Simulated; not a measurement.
**LuBi (NiAs-type structure)**

Level of theory: DFT, PBE, scalar-relativistic, no spin polarisation; plane waves to 420 eV with PAW datasets, Γ-centred 8×8×6 mesh, 0.05 eV Gaussian smearing; PAW files: the program's generated set soft_2.

```yaml
crystal:
  lattice:
    - [4.41209, 0.00000, 0.00000]
    - [-2.20604, 3.82098, 0.00000]
    - [0.00000, 0.00000, 7.35849]
  atoms:
    - { symbol: Lu, position: [0.00000, 0.00000, 0.00000] }
    - { symbol: Lu, position: [0.00000, 0.00000, 0.50000] }
    - { symbol: Bi, position: [0.33333, 0.66667, 0.25000] }
    - { symbol: Bi, position: [0.66667, 0.33333, 0.75000] }
```

This is a trial structure: such lanthanide and actinide compounds mostly take the rock-salt structure.

The cell above was scaled in volume, and shape and atoms were relaxed at each volume within its symmetry. Energies are counted from the cell above.

```tsv
V (Å³/atom)	ΔE (meV/atom)	P from the stress (GPa)
29.308	17.10	3.39
29.773	8.79	2.36
30.393	2.14	1.12
31.013	0.00	0.01
31.634	1.94	-1.02
32.254	7.56	-1.91
33.184	22.29	-3.14
34.115	43.50	-4.16
```

Question: Do the energies and the pressures agree? Compare −ΔE/ΔV between neighbouring points (1 meV/Å³ = 0.1602 GPa) with the mean of their pressures.

Answer: 
```csv
interval (Å³/atom),−ΔE/ΔV (GPa),mean P (GPa)
29.31 to 29.77,2.9,2.9
29.77 to 30.39,1.7,1.7
30.39 to 31.01,0.6,0.6
31.01 to 31.63,-0.5,-0.5
31.63 to 32.25,-1.5,-1.5
32.25 to 33.18,-2.5,-2.5
33.18 to 34.11,-3.7,-3.6
```
They differ by 0.02 GPa at most.

Question: What do the two routes give for V0, B0 and B0′?

Answer: A third-order Birch–Murnaghan fit of the energies: V0 = 31.02 Å³/atom, B0 = 53 GPa, B0′ = 4.0. A polynomial of P in ln V, with B = −dP/d ln V at P = 0: V0 = 31.01 Å³/atom, B0 = 53 GPa, B0′ = 4.2.

B0·V0 = 52.9 GPa × 31.02 Å³ = 10.23 eV/atom sets the scale: near the minimum ΔE ≈ ½ B0 V0 x², with x = V/V0 − 1, and a pressure of 0.5 GPa squeezes the volume by about 1 %. At the ends of the curve: x = −5.5 % predicts 15.6 meV/atom and the run gives 17.1; x = +10.0 % predicts 51.0 meV/atom and the run gives 43.5. The lopsidedness is anharmonic: atoms resist being pushed together more than being pulled apart.

Scalar-relativistic only: spin–orbit splittings of the heavy atoms' levels are missing. The run is a metal.

Wall-clock times with 4 atoms in the input, where recorded: PBE fixed-volume relaxation (7 runs), 18 to 34 s each; PBE single point, 56 s. They ran on 2 threads of Arm Neoverse V2. Launch command: `dft run input.yaml --threads 2 --pin off --max-ram 2662MiB --backend cpu --events-out ev --progress --plain --runs-dir out`. Each time covers all that its run computed. The hosts were shared, so the times are rough. The program was a development build.
